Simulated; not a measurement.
The calculation used DFT PBE, scalar-relativistic, plane waves, PAW. Settings: cutoff 420 eV, Γ-centred meshes spaced at most about 0.3 Å⁻¹, and about 0.25 Å⁻¹ or finer for metals (2π included), Gaussian smearing. No spin polarisation.

Each guess is relaxed in cell and atoms at zero pressure, on a coarse mesh first where it starts far from rest and then on a converged one. The steps can't lower the symmetry of the start, but it can rise. Energies are static (0 K, no zero-point motion).

Two unrelaxed guesses for TaMo2Au2:

A.

```
CELL_PARAMETERS angstrom
6.95656 0.00000 0.00000
0.00000 6.95656 0.00000
0.00000 0.00000 4.10016
ATOMIC_POSITIONS crystal
Ta 0.00000 0.00000 0.00000
Ta 0.50000 0.50000 0.00000
Mo 0.17852 0.67852 0.50000
Mo 0.32148 0.17852 0.50000
Mo 0.82148 0.32148 0.50000
Mo 0.67852 0.82148 0.50000
Au 0.38016 0.88016 0.00000
Au 0.11984 0.38016 0.00000
Au 0.61984 0.11984 0.00000
Au 0.88016 0.61984 0.00000
```

B.

```
CELL_PARAMETERS angstrom
4.16528 0.00000 0.00000
-2.08264 3.60723 0.00000
0.00000 0.00000 6.89111
ATOMIC_POSITIONS crystal
Ta 0.00000 0.00000 0.00000
Mo 0.66667 0.33333 0.36427
Mo 0.33333 0.66667 0.63573
Au 0.66667 0.33333 0.72692
Au 0.33333 0.66667 0.27308
```

Question: Where do they end, and which end is lower?

Answer: B ends lower, by 295 meV/atom. A: P4/mbm at 19.8 Å³/atom → P4/mbm at 17.6 Å³/atom; B: P-3m1 at 20.7 Å³/atom → P-3m1 at 17.5 Å³/atom. Counting all near atoms (those within 1.25 times the shortest distance at each site; a plus sign parts nearer from farther groups), the end of A has Ta 4+8, Mo 6+5, Au 9 and the end of B has Ta 12, Mo 3+9, Au 12. End of A. Conventional cell: a = 7.064 Å, c = 3.533 Å. Ta is surrounded by 4 Au at 2.75 Å, 8 Mo at 3.17 Å and 2 Ta at 3.53 Å; Mo is surrounded by 6 Au at 2.67–2.76 Å, 4 Ta at 3.17 Å and 1 Mo at 3.31 Å; Au has 6 Mo at 2.67–2.76 Å, 1 Au at 2.67 Å and 2 Ta at 2.75 Å. End of B. Conventional cell: a = 2.990 Å, c = 11.285 Å. Ta is surrounded by 6 Au at 2.91 Å and 6 Ta at 2.99 Å; around Mo lie 3 Mo at 2.52 Å, 3 Au at 2.94 Å and 6 Mo at 2.99 Å; Au is surrounded by 3 Ta at 2.91 Å, 3 Mo at 2.94 Å and 6 Au at 2.99 Å.

Ends held by symmetry can be saddle points. Even the lowest of the cells shown lies +0.22 eV/atom against the elements. These runs have no spin–orbit coupling, which can matter for Au and Ta. Some candidate types were left out of the draw beforehand, so a known form may be missing.
